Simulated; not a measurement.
# AlSi23HO48 defect cell: relaxing the atoms and phonons

The task, for AlSi23HO48 defect cell: 2 runs in a chain (relaxing the atoms and phonons).

Computed with an electronic-structure code (DFT PBE, scalar-relativistic, plane waves, PAW, unless a step's input says otherwise).

## 1. The system as given

It takes space group P1 (No. 1, triclinic). The conventional cell has a = 9.832 Å, b = 9.832 Å, c = 10.818 Å, α = 90.00°, β = 90.00°, γ = 120.00°. H (site symmetry 1) has 1 O at 0.97 Å as nearest neighbours. Around O (site symmetry 1) lie 1 H at 0.97 Å. Al (site symmetry 1) is surrounded by 4 O at 1.61 Å. Si (site symmetry 1) is surrounded by 4 O at 1.61 Å. O (site symmetry 1) is surrounded by 1 Al at 1.61 Å and 1 Si at 1.61 Å. O (site symmetry 1) has 2 Si at 1.61 Å as nearest neighbours. Only part of the 73 independent sites is listed.

As a file:

```cif
data_structure
_symmetry_space_group_name_H-M 'P 1'
_symmetry_Int_Tables_number 1
_cell_length_a 9.8316
_cell_length_b 9.8316
_cell_length_c 10.8182
_cell_angle_alpha 90.000
_cell_angle_beta 90.000
_cell_angle_gamma 120.000
_cell_volume 905.60
loop_
_atom_site_label
_atom_site_type_symbol
_atom_site_fract_x
_atom_site_fract_y
_atom_site_fract_z
_atom_site_occupancy
H1 H 0.37601 0.86292 0.15316 1
O1 O 0.29290 0.86600 0.10717 1
Al1 Al 0.26515 0.00000 0.16667 1
Si1 Si 0.23485 0.73485 0.00000 1
O2 O 0.42690 0.13400 0.22617 1
O3 O 0.63400 0.92690 0.27383 1
O4 O 0.42690 0.63400 0.22617 1
O5 O 0.36600 0.79290 0.39283 1
O6 O 0.20710 0.57310 0.05950 1
Si2 Si 0.50000 0.76515 0.33333 1
O7 O 0.36600 0.79290 0.89283 1
O8 O 0.70710 0.07310 0.05950 1
O9 O 0.13400 0.92690 0.27383 1
Si3 Si 0.26515 0.50000 0.16667 1
Si4 Si 0.76515 0.00000 0.16667 1
O10 O 0.20710 0.07310 0.05950 1
O11 O 0.07310 0.70710 0.94050 1
O12 O 0.57310 0.20710 0.94050 1
O13 O 0.57310 0.70710 0.94050 1
Si5 Si 0.00000 0.76515 0.33333 1
O14 O 0.92690 0.63400 0.22617 1
O15 O 0.13400 0.42690 0.27383 1
Si6 Si 0.50000 0.76515 0.83333 1
Si7 Si 0.73485 0.23485 0.00000 1
Si8 Si 0.23485 0.73485 0.50000 1
Si9 Si 0.50000 0.26515 0.33333 1
O16 O 0.07310 0.70710 0.44050 1
O17 O 0.79290 0.86600 0.10717 1
O18 O 0.57310 0.20710 0.44050 1
O19 O 0.57310 0.70710 0.44050 1
O20 O 0.29290 0.36600 0.10717 1
Si10 Si 0.73485 0.73485 0.00000 1
O21 O 0.79290 0.36600 0.10717 1
O22 O 0.63400 0.92690 0.77383 1
O23 O 0.92690 0.13400 0.22617 1
Si11 Si 0.00000 0.76515 0.83333 1
Si12 Si 0.23485 0.23485 0.00000 1
Si13 Si 0.50000 0.26515 0.83333 1
O24 O 0.13400 0.92690 0.77383 1
O25 O 0.63400 0.42690 0.27383 1
O26 O 0.29290 0.86600 0.60717 1
O27 O 0.36600 0.29290 0.39283 1
O28 O 0.20710 0.57310 0.55950 1
O29 O 0.36600 0.29290 0.89283 1
Si14 Si 0.73485 0.23485 0.50000 1
O30 O 0.42690 0.13400 0.72617 1
Si15 Si 0.76515 0.50000 0.16667 1
O31 O 0.86600 0.29290 0.39283 1
O32 O 0.70710 0.07310 0.55950 1
O33 O 0.42690 0.63400 0.72617 1
O34 O 0.86600 0.29290 0.89283 1
O35 O 0.86600 0.79290 0.39283 1
O36 O 0.70710 0.57310 0.05950 1
O37 O 0.20710 0.07310 0.55950 1
O38 O 0.86600 0.79290 0.89283 1
Si16 Si 0.00000 0.26515 0.33333 1
O39 O 0.13400 0.42690 0.77383 1
Si17 Si 0.26515 0.00000 0.66667 1
Si18 Si 0.73485 0.73485 0.50000 1
Si19 Si 0.23485 0.23485 0.50000 1
O40 O 0.07310 0.20710 0.94050 1
O41 O 0.92690 0.63400 0.72617 1
Si20 Si 0.26515 0.50000 0.66667 1
Si21 Si 0.00000 0.26515 0.83333 1
Si22 Si 0.76515 0.00000 0.66667 1
O42 O 0.63400 0.42690 0.77383 1
O43 O 0.07310 0.20710 0.44050 1
O44 O 0.79290 0.86600 0.60717 1
O45 O 0.92690 0.13400 0.72617 1
O46 O 0.29290 0.36600 0.60717 1
O47 O 0.79290 0.36600 0.60717 1
O48 O 0.70710 0.57310 0.55950 1
Si23 Si 0.76515 0.50000 0.66667 1
```

## 2. Relaxing the atoms: AlSi23HO48 defect cell, no spin

File input.yaml:

```yaml
crystal:
  lattice:
    - [9.8316, 0.0, 0.0]
    - [-4.9158, 8.51441536, 0.0]
    - [0.0, 0.0, 10.8182]
  atoms:
    - { symbol: H, position: [0.37601126, 0.8629236, 0.15316186] }
    - { symbol: O, position: [0.2929, 0.866, 0.10716667] }
    - { symbol: Al, position: [0.26515, 0.0, 0.16666667] }
    - { symbol: Si, position: [0.23485, 0.73485, 0.0] }
    - { symbol: O, position: [0.4269, 0.134, 0.22616667] }
    - { symbol: O, position: [0.634, 0.9269, 0.27383333] }
    - { symbol: O, position: [0.4269, 0.634, 0.22616667] }
    - { symbol: O, position: [0.366, 0.7929, 0.39283333] }
    - { symbol: O, position: [0.2071, 0.5731, 0.0595] }
    - { symbol: Si, position: [0.5, 0.76515, 0.33333333] }
    - { symbol: O, position: [0.366, 0.7929, 0.89283333] }
    - { symbol: O, position: [0.7071, 0.0731, 0.0595] }
    - { symbol: O, position: [0.134, 0.9269, 0.27383333] }
    - { symbol: Si, position: [0.26515, 0.5, 0.16666667] }
    - { symbol: Si, position: [0.76515, 0.0, 0.16666667] }
    - { symbol: O, position: [0.2071, 0.0731, 0.0595] }
    - { symbol: O, position: [0.0731, 0.7071, 0.9405] }
    - { symbol: O, position: [0.5731, 0.2071, 0.9405] }
    - { symbol: O, position: [0.5731, 0.7071, 0.9405] }
    - { symbol: Si, position: [0.0, 0.76515, 0.33333333] }
    - { symbol: O, position: [0.9269, 0.634, 0.22616667] }
    - { symbol: O, position: [0.134, 0.4269, 0.27383333] }
    - { symbol: Si, position: [0.5, 0.76515, 0.83333333] }
    - { symbol: Si, position: [0.73485, 0.23485, 0.0] }
    - { symbol: Si, position: [0.23485, 0.73485, 0.5] }
    - { symbol: Si, position: [0.5, 0.26515, 0.33333333] }
    - { symbol: O, position: [0.0731, 0.7071, 0.4405] }
    - { symbol: O, position: [0.7929, 0.866, 0.10716667] }
    - { symbol: O, position: [0.5731, 0.2071, 0.4405] }
    - { symbol: O, position: [0.5731, 0.7071, 0.4405] }
    - { symbol: O, position: [0.2929, 0.366, 0.10716667] }
    - { symbol: Si, position: [0.73485, 0.73485, 0.0] }
    - { symbol: O, position: [0.7929, 0.366, 0.10716667] }
    - { symbol: O, position: [0.634, 0.9269, 0.77383333] }
    - { symbol: O, position: [0.9269, 0.134, 0.22616667] }
    - { symbol: Si, position: [0.0, 0.76515, 0.83333333] }
    - { symbol: Si, position: [0.23485, 0.23485, 0.0] }
    - { symbol: Si, position: [0.5, 0.26515, 0.83333333] }
    - { symbol: O, position: [0.134, 0.9269, 0.77383333] }
    - { symbol: O, position: [0.634, 0.4269, 0.27383333] }
    - { symbol: O, position: [0.2929, 0.866, 0.60716667] }
    - { symbol: O, position: [0.366, 0.2929, 0.39283333] }
    - { symbol: O, position: [0.2071, 0.5731, 0.5595] }
    - { symbol: O, position: [0.366, 0.2929, 0.89283333] }
    - { symbol: Si, position: [0.73485, 0.23485, 0.5] }
    - { symbol: O, position: [0.4269, 0.134, 0.72616667] }
    - { symbol: Si, position: [0.76515, 0.5, 0.16666667] }
    - { symbol: O, position: [0.866, 0.2929, 0.39283333] }
    - { symbol: O, position: [0.7071, 0.0731, 0.5595] }
    - { symbol: O, position: [0.4269, 0.634, 0.72616667] }
    - { symbol: O, position: [0.866, 0.2929, 0.89283333] }
    - { symbol: O, position: [0.866, 0.7929, 0.39283333] }
    - { symbol: O, position: [0.7071, 0.5731, 0.0595] }
    - { symbol: O, position: [0.2071, 0.0731, 0.5595] }
    - { symbol: O, position: [0.866, 0.7929, 0.89283333] }
    - { symbol: Si, position: [0.0, 0.26515, 0.33333333] }
    - { symbol: O, position: [0.134, 0.4269, 0.77383333] }
    - { symbol: Si, position: [0.26515, 0.0, 0.66666667] }
    - { symbol: Si, position: [0.73485, 0.73485, 0.5] }
    - { symbol: Si, position: [0.23485, 0.23485, 0.5] }
    - { symbol: O, position: [0.0731, 0.2071, 0.9405] }
    - { symbol: O, position: [0.9269, 0.634, 0.72616667] }
    - { symbol: Si, position: [0.26515, 0.5, 0.66666667] }
    - { symbol: Si, position: [0.0, 0.26515, 0.83333333] }
    - { symbol: Si, position: [0.76515, 0.0, 0.66666667] }
    - { symbol: O, position: [0.634, 0.4269, 0.77383333] }
    - { symbol: O, position: [0.0731, 0.2071, 0.4405] }
    - { symbol: O, position: [0.7929, 0.866, 0.60716667] }
    - { symbol: O, position: [0.9269, 0.134, 0.72616667] }
    - { symbol: O, position: [0.2929, 0.366, 0.60716667] }
    - { symbol: O, position: [0.7929, 0.366, 0.60716667] }
    - { symbol: O, position: [0.7071, 0.5731, 0.5595] }
    - { symbol: Si, position: [0.76515, 0.5, 0.66666667] }
scf:
  occupations: { method: fixed }
output:
  forces: true
  stress: false
  eigenvalues: true
kpoints:
  mp_grid: { grid: [1, 1, 1] }
hamiltonian:
  xc: pbe
relax:
  f_tol: 0.01
  max_steps: 100
```

The run is started by

```console
$ dft run input.yaml --threads 8 --pin off --max-ram 16384MiB --backend cpu --events-out ev --progress --plain --runs-dir out
```

The log of the run:

```text
Warning: RAYON_NUM_THREADS=8 ignored (pool sized by the plan → 8); use --threads N
Engine: dft, x86_64-unknown-linux-gnu
Pseudopotentials: kind: paw
Pseudopotential: H, paw, valence charge 1, recommended cutoff 420 eV (normal), H.paw
Pseudopotential: O, paw, valence charge 6, recommended cutoff 420 eV (normal), O.paw
Pseudopotential: Al, paw, valence charge 3, recommended cutoff 420 eV (normal), Al.paw
Pseudopotential: Si, paw, valence charge 4, recommended cutoff 420 eV (normal), Si.paw
Functional definition: PBE
  parameter kappa = 0.804
  parameter beta = 0.06672455060314922
  exchange = pbe_x(kappa = kappa, mu = beta*pi^2/3)
  correlation = pbe_c(beta = beta)
Crystal: 73 atoms, lattice volume = 905.595 Å³
Basis set: ecut = 420 eV, 17821 PW (Γ), exchange–correlation on 144×144×150 points (8 copies of the dense FFT grid, shifted against one another)
Bands: 265, of which v1, the nominal top of the filled ones, is band 192 counted from 1 (191 counted from 0)
Symmetry: 1 space group operations
Space group: P1 (ITA 1), of the structure as read, at distance tolerance 9.7e-5 Å
k-points: 1
Non-local potential: H, projectors of the file, l = 0: 2, l = 1: 1
Non-local potential: O, projectors of the file, l = 0: 2, l = 1: 2, l = 2: 1
Non-local potential: Al, projectors of the file, l = 0: 2, l = 1: 2, l = 2: 1
Non-local potential: Si, projectors of the file, l = 0: 2, l = 1: 2, l = 2: 2
PAW form: soft (Blöchl's): semilocal exchange-correlation on the pseudo side does not see the compensation charge
PAW one-centre angular grid: H, 110 points (default); XC on 64 Gauss nodes
PAW one-centre angular grid: O, 110 points (default); XC on 64 Gauss nodes
PAW one-centre angular grid: Al, 110 points (default); XC on 64 Gauss nodes
PAW one-centre angular grid: Si, 110 points (default); XC on 64 Gauss nodes
Initial density: superposition of atomic densities (neutral atoms: chi_scale 0, normalization atom), corrected by the library's trained network
Initial wavefunctions: pseudopotential atomic-orbital guess
Functional: x = pbe(κ = 0.804, μ = 0.2195149727645171), c = pbe(β = 0.06672455060314922)
SCF iter   1: F=—  HF=-42492.403224 eV  |F-HF|=—  |Δ(HF+E_count)|=         —  Δρ=1.55e-3  dr2=2.57e-2  ethr=1.77e-3  ⟨swp⟩=5.0  Hψ=1052  notcnv=0  defer=71
preconditioner: auto → Resta (q_TF=auto, 2.365 Å⁻¹)  ε∞=3.0  [insulator: Δε(μ)=4.888 eV  Ē_g=17.032 eV  n_scr=212 (ndim 8)  ℏωp=24.2 eV  f_vac=0.111  ε∞_Penn≈3.0]
SCF iter   2: F=—  HF=-42492.410835 eV  |F-HF|=—  |Δ(HF+E_count)|=   7.61e-3  Δρ=7.68e-4  dr2=6.87e-3  ethr=6.70e-6  ⟨swp⟩=3.0  Hψ=500  notcnv=0  defer=71
SCF iter   3: F=—  HF=-42492.413291 eV  |F-HF|=—  |Δ(HF+E_count)|=   2.46e-3  Δρ=3.05e-4  dr2=1.10e-3  ethr=1.79e-6  ⟨swp⟩=3.0  Hψ=394  notcnv=0  defer=71
SCF iter   4: F=—  HF=-42492.412453 eV  |F-HF|=—  |Δ(HF+E_count)|=   8.39e-4  Δρ=1.12e-4  dr2=1.04e-4  ethr=2.86e-7  ⟨swp⟩=2.0  Hψ=459  notcnv=0  defer=71
SCF iter   5: F=—  HF=-42492.412476 eV  |F-HF|=—  |Δ(HF+E_count)|=   2.38e-5  Δρ=4.87e-5  dr2=1.70e-5  ethr=2.71e-8  ⟨swp⟩=2.0  Hψ=391  notcnv=0  defer=71
SCF iter   6: F=-42492.412479 eV  HF=-42492.412479 eV  |F-HF|=2.60e-7  |Δ(HF+E_count)|=   2.71e-6  Δρ=1.67e-5  dr2=1.69e-6  ethr=6.51e-10  ⟨swp⟩=17.0  Hψ=1856  notcnv=0
SCF 1 converged in 6 iterations: F = -42492.412479 eV  dr2 = 1.69e-6
relax step   1: F+E_penalty+E_count = -42492.41247892 eV  Δ(F+E_penalty+E_count) = +0.000e0 eV  max|allowed force component| = 3.809e0 eV/Å  Δτ_max = 0.0000 Å  (6 SCF iters, dr2 threshold 2.50e-6 eV, accepted)
[... 10 lines left out ...]
relax step   2: F+E_penalty+E_count = -42493.48539595 eV  Δ(F+E_penalty+E_count) = -1.073e0 eV  max|allowed force component| = 2.629e0 eV/Å  Δτ_max = 0.0602 Å  (5 SCF iters, dr2 threshold 1.00e-4 eV, accepted)
[... 29 lines left out ...]
relax step   5: F+E_penalty+E_count = -42494.66481619 eV  Δ(F+E_penalty+E_count) = -1.431e-1 eV  max|allowed force component| = 2.242e-1 eV/Å  Δτ_max = 0.0960 Å  (9 SCF iters, accepted)
[... 42 lines left out ...]
[... 124 lines left out ...]
    - { symbol: O, position: [0.9401245383884753, 0.636060677620041, 0.22328733510957974] }
    - { symbol: O, position: [0.13714177740212785, 0.4303336187346705, 0.27779176705740694] }
    - { symbol: Si, position: [0.49979105654046363, 0.7551666699898057, 0.8268445752420926] }
    - { symbol: Si, position: [0.7207982944800488, 0.23109918268420981, 0.003447041527821944] }
    - { symbol: Si, position: [0.2281879823727497, 0.7273261416029793, 0.5024931931457977] }
    - { symbol: Si, position: [0.5084080809133593, 0.275922773425014, 0.3366369979767067] }
    - { symbol: O, position: [0.06083871643152661, 0.6966510795123212, 0.45013384757584374] }
    - { symbol: O, position: [0.7889612626875468, 0.8684252336385713, 0.10756849682125037] }
    - { symbol: O, position: [0.572963681391944, 0.21656790075065663, 0.45205558440289995] }
    - { symbol: O, position: [0.5657593778999129, 0.6987328746479925, 0.4476989521201619] }
    - { symbol: O, position: [0.29326400181760565, 0.36233304664565735, 0.10678097532684216] }
    - { symbol: Si, position: [0.7324756514898159, 0.7340281321423822, 0.0016204997116181531] }
    - { symbol: O, position: [0.789460304947768, 0.3623834744358722, 0.11189249952855015] }
    - { symbol: O, position: [0.6342406352910364, 0.921579442033478, 0.7722893906219106] }
    - { symbol: O, position: [0.921090104256435, 0.14296111623754523, 0.21829055618333604] }
    - { symbol: Si, position: [0.002749953005055761, 0.771804308733565, 0.8380150148937161] }
    - { symbol: Si, position: [0.2276922784174032, 0.23043914800225915, -0.003825150471992663] }
    - { symbol: Si, position: [0.4930459270349581, 0.26723855607334895, 0.832357949435509] }
    - { symbol: O, position: [0.13544803489942864, 0.93232515489905, 0.7741966270367852] }
    - { symbol: O, position: [0.6469888840300504, 0.446151700056452, 0.2866037995954329] }
    - { symbol: O, position: [0.294862088047622, 0.8594953330695524, 0.6116011650156237] }
    - { symbol: O, position: [0.36558858037322756, 0.2985072743471373, 0.3908807260088193] }
    - { symbol: O, position: [0.2014248770749988, 0.5626802984469527, 0.5583688371658733] }
    - { symbol: O, position: [0.35633666089379823, 0.2989829972994168, 0.8833567242023146] }
    - { symbol: Si, position: [0.7356623677143306, 0.2369416231695913, 0.5051200915996592] }
    - { symbol: O, position: [0.4297697608261341, 0.13639383059331275, 0.7225307605647184] }
    - { symbol: Si, position: [0.7700412676115762, 0.5037743979967494, 0.17175079369743024] }
    - { symbol: O, position: [0.866427288911271, 0.2987485218238345, 0.39534164798008764] }
    - { symbol: O, position: [0.7032929878923444, 0.06809303611916366, 0.5568602685529357] }
    - { symbol: O, position: [0.4298479838314927, 0.6213129115019207, 0.7207414675948408] }
    - { symbol: O, position: [0.8503654112389314, 0.2847002281217917, 0.8934748692238462] }
    - { symbol: O, position: [0.8579481857809033, 0.786313286304419, 0.38655907001138734] }
    - { symbol: O, position: [0.7082299072798821, 0.5729063589175625, 0.06180858536194603] }
    - { symbol: O, position: [0.20454368172540913, 0.062063219143041304, 0.5517328353140807] }
    - { symbol: O, position: [0.8640270355081602, 0.7976691714137369, 0.8926232037536976] }
    - { symbol: Si, position: [-0.0028237261233572675, 0.26618101083270224, 0.3327924790975363] }
    - { symbol: O, position: [0.12930538199586303, 0.43106085672803396, 0.778659554488423] }
    - { symbol: Si, position: [0.2664455467933946, -0.001964926083294249, 0.664434617907887] }
    - { symbol: Si, position: [0.7342553253343534, 0.7297192007522839, 0.5001285378868272] }
    - { symbol: Si, position: [0.2293072519893541, 0.2261425267952889, 0.4959882432292367] }
    - { symbol: O, position: [0.061559644136115005, 0.2073329183138226, 0.9455958602509422] }
    - { symbol: O, position: [0.9340135345322025, 0.6326870866358169, 0.7351726642295248] }
    - { symbol: Si, position: [0.2589716829594654, 0.4900293625944181, 0.6674676643956219] }
    - { symbol: Si, position: [-0.007880303476952982, 0.2650860211370194, 0.8349691699909784] }
    - { symbol: Si, position: [0.766709985317588, -0.0018861895536105959, 0.6641292209047884] }
    - { symbol: O, position: [0.6358381107404737, 0.43114365924120496, 0.7797427409331271] }
    - { symbol: O, position: [0.06438837106440448, 0.1942534944664466, 0.4356151382488797] }
    - { symbol: O, position: [0.8002468077482964, 0.8659615299808047, 0.6059018878929879] }
    - { symbol: O, position: [0.9279032548763364, 0.13606480323829528, 0.7241778440816075] }
    - { symbol: O, position: [0.27875683708644783, 0.34863951631320556, 0.611060638660206] }
    - { symbol: O, position: [0.8008270939234756, 0.3635930972574526, 0.6180582844846013] }
    - { symbol: O, position: [0.7112737938992642, 0.5698686317739482, 0.562837378801025] }
    - { symbol: Si, position: [0.7705004362533925, 0.49981895573052687, 0.6731287617495557] }
```

It took 48 s on 8 threads of AMD EPYC 9R14 (Zen 4), shared host; peak memory 1.2 GiB.

The steps of the relaxation:

```csv
step,energy from step 1 (eV/cell),largest force component (eV/Å)
1,0.0000,3.8087
2,-1.0729,2.6289
3,-2.1093,0.9382
4,-2.0227,4.2449
5,-2.2523,0.2242
6,-2.2820,0.2719
7,-2.3080,0.1325
8,-2.3258,0.5866
9,-2.3511,0.5613
10,-2.3700,0.5093
11,-2.3779,0.1226
12,-2.3849,0.0411
13,-2.3851,0.0454
14,-2.3855,0.0082
15,-2.3855,0.0082
```

Step 1 is the start. Step 4 was tried and not accepted.

(Part 1 of 2 ends here.)
